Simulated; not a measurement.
Computed with an electronic-structure code, DFT PBE, scalar-relativistic, plane waves, PAW, and for the lanthanide a 4f-in-core norm-conserving potential. Several structures of HoAuF4 were relaxed, and the powder pattern of one of them was computed from 10° to 70° in 2θ (λ = 1.5406 Å; lines under 1 % are left out).

Cu Kα1 powder pattern (kinematic, no thermal factors).
2θ (°) (relative intensity): 27.42 (100), 28.89 (14), 33.12 (19), 36.26 (1), 44.52 (38), 47.55 (16), 50.30 (19), 55.76 (29), 56.60 (10), 59.85 (3), 69.52 (5)

Question: Which structure gives it?
1.

Space group P6/mmm (No. 191). a = 4.028 Å, b = 4.028 Å, c = 8.341 Å, α = 90.00°, β = 90.00°, γ = 120.00°
```csv
atom,site,symmetry,x,y,z
Ho,1b,6/mmm,0.0000,0.0000,0.5000
Au,1a,6/mmm,0.0000,0.0000,0.0000
F,2d,-6m2,0.3333,0.6667,0.5000
F,2e,6mm,0.0000,0.0000,0.7581
```

2.

Space group P2/m (No. 10). a = 4.224 Å, b = 3.465 Å, c = 9.197 Å, α = 90.00°, β = 93.05°, γ = 90.00°
```csv
atom,site,symmetry,x,y,z
Ho,1g,2/m,0.5000,0.0000,0.5000
Au,1d,2/m,0.5000,0.0000,0.0000
F,2n,m,0.4843,0.5000,0.3556
F,1c,2/m,0.0000,0.0000,0.5000
F,1a,2/m,0.0000,0.0000,0.0000
```

3.

Space group P4/mmm (No. 123). a = 3.822 Å, b = 3.822 Å, c = 6.177 Å, α = 90.00°, β = 90.00°, γ = 90.00°
```
atom  site  symmetry       x       y       z
  Ho    1d     4/mmm  0.5000  0.5000  0.5000
  Au    1a     4/mmm  0.0000  0.0000  0.0000
   F    4i      2mm. 0.5000  0.0000  0.7026
```

Answer: 3. Its strongest line, at 2θ = 27.42°, has d = λ/(2 sin θ) = 3.250 Å and is the (1 0 1) reflection of the conventional P4/mmm cell with a = 3.822 Å, c = 6.177 Å. The others have their strongest lines at 25.5° (1); 19.3° (2).

The cells needn't be stable.

The lanthanide is trivalent by construction, without f bands, f moments or other valences.
